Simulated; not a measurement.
Level of theory: DFT PBE, scalar-relativistic, plane waves, PAW. Settings: cutoff 420 eV, Γ-centred meshes spaced at most about 0.3 Å⁻¹, and about 0.25 Å⁻¹ or finer for metals (2π included), Gaussian smearing. No spin polarisation.

These are static total energies at zero pressure.

Question: Order these relaxed structures of LiB₃Pt by energy, lowest first, with the energy over the lowest of them.
1.

```
Li B Pt
1.0
     3.68118    0.00000    0.00000
    -1.84059    3.18800    0.00000
     0.00000    0.00000    4.30699
Li B Pt
1 3 1
Direct
  0.00000 0.00000 0.50000
  0.50000 0.00000 0.50000
  0.00000 0.50000 0.50000
  0.50000 0.50000 0.50000
  0.00000 0.00000 0.00000
```

2.

```
Li B Pt
1.0
     3.67219    0.00000    0.00000
     0.00000    3.67219    0.00000
     0.00000    0.00000    3.67219
Li B Pt
1 3 1
Direct
  0.00000 0.00000 0.00000
  0.50000 0.00000 0.00000
  0.00000 0.50000 0.00000
  0.00000 0.00000 0.50000
  0.50000 0.50000 0.50000
```

Answer: 1 (0 meV/atom), 2 (886 meV/atom). Forms: cell 1 P6/mmm; cell 2 antiperovskite type, Pm-3m. Counting B atoms around Li and Pt (those within 1.25 times the shortest such distance or 1.15 times the sum of covalent radii; the shortest distance is added where it is long for a bond): cell 1 has Li 6, Pt 12 from 2.8 Å; cell 2 has Li 6, Pt 12 from 2.6 Å. Cell 1 holds B–B nets (shortest 1.84 Å); in cell 2 the shortest B–B distance is 2.60 Å. Both come from invented guesses. Even the lowest of the cells shown lies +0.97 eV/atom against the elements.

Spin–orbit coupling, which can matter for Pt, is left out. Cells relaxed within their symmetry can be saddle points. Some types were kept out of the candidates beforehand, so the set may lack a known form.
